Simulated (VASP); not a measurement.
# Mg: convergence, energy along a vibration (SMASS = -2)

Mg, Fm-3m (no. 225), atoms displaced along the mode, 2 atoms in the cell. R2SCAN, energy along a line of displacements; PAW potentials Mg (PBE set). VASP 6.6.1.

Wanted: harmonic frequency within 1 %.

Space group without the displacement: Fm-3m (no. 225); Mode: transverse mode at X.

POSCAR of the starting run:
```
Mg
1.0
    2.2442560000      2.2442560000      0.0000000000
   -2.2442560000      2.2442560000      0.0000000000
    0.0000000000      0.0000000000      4.4885120000
Mg
2
Direct
   -0.0089116393      0.0089116393      0.0000000000
    0.5089116393      0.4910883607      0.5000000000

    0.0100000000   0.0000000000   0.0000000000
   -0.0100000000   0.0000000000   0.0000000000
```

The series start from k mesh: 6 × 6 × 4; Cutoff (eV): 260; Step along the mode (Å): 0.02; Precision and projection: Accurate, reciprocal space. Each series keeps the choices made before it, and each single choice may use up half of a tolerance.

## k mesh

| k mesh | Harmonic frequency (THz) | Time (s) |
|---|---|---|
| 3 × 3 × 2 | 6.224 | 36 |
| 4 × 4 × 3 | 5.915 | 44 |
| 5 × 5 × 4 | 5.886 | 58 |
| 6 × 6 × 4 | 5.838 | 72 |
| 8 × 8 × 5 | 5.905 | 113 |
| 9 × 9 × 7 | 5.858 | 180 |
| 12 × 12 × 9 (reference) | 5.854 | 359 |

Chosen: 9 × 9 × 7, the loosest value from which every tighter one stays within half of the tolerance.

## Cutoff (eV)

| Cutoff (eV) | Harmonic frequency (THz) | Time (s) |
|---|---|---|
| 140 | 5.967 | 88 |
| 170 | 5.961 | 136 |
| 200 | 6.024 | 121 |
| 230 | 6.024 | 111 |
| 260 | 5.858 | 180 |
| 300 (reference) | 5.848 | 216 |

Chosen: 260.

## Precision and projection

| Precision and projection | Harmonic frequency (THz) | Time (s) |
|---|---|---|
| Accurate, reciprocal space | 5.877 | 185 |
| Normal, reciprocal space | 5.919 | 132 |
| Normal, Auto | 5.821 | 134 |

Chosen: Accurate, reciprocal space; no other choice that stays within half of the tolerance saves 30 % of the time.

Also changed on the way: Step along the mode (Å): 0.04.

## All choices together

| Input | Harmonic frequency (THz) | Time (s) |
|---|---|---|
| defaults on a coarse mesh (naive) | 6.514 | 4.3 |
| chosen settings | 5.877 | 185 |
| reference settings throughout | 5.836 | 433 |

The tolerance is met.

## The input

INCAR:
```
METAGGA = R2SCAN ; LMIXTAU = T
PREC = Accurate ; ENCUT = 260
EDIFF = 1E-7 ; ALGO = Normal
LREAL = F ; LASPH = T
ISMEAR = 1 ; SIGMA = 0.15
ISYM = 0 ; LWAVE = F
LCHARG = F ; IBRION = 0
SMASS = -2 ; POTIM = 1
NSW = 9 ; NELMIN = 4
IWAVPR = 11 ; KPAR = 2
```

KPOINTS:
```
Automatic mesh
0
Gamma
  9 9 7
  0 0 0
```

POSCAR:
```
Mg
1.0
    2.2442560000      2.2442560000      0.0000000000
   -2.2442560000      2.2442560000      0.0000000000
    0.0000000000      0.0000000000      4.4885120000
Mg
2
Direct
   -0.0178232786      0.0178232786      0.0000000000
    0.5178232786      0.4821767214      0.5000000000

    0.0200000000   0.0000000000   0.0000000000
   -0.0200000000   0.0000000000   0.0000000000
```

Commands:
```
cat potpaw_PBE.64/Mg/POTCAR > POTCAR
mpirun -np 2 vasp_std > vasp.out
```

The chosen input took VASP 6.6.1 185 s on 2 cores (Intel Xeon Platinum 8259CL @ 2.50GHz (Skylake/Cascade Lake)), a shared host.
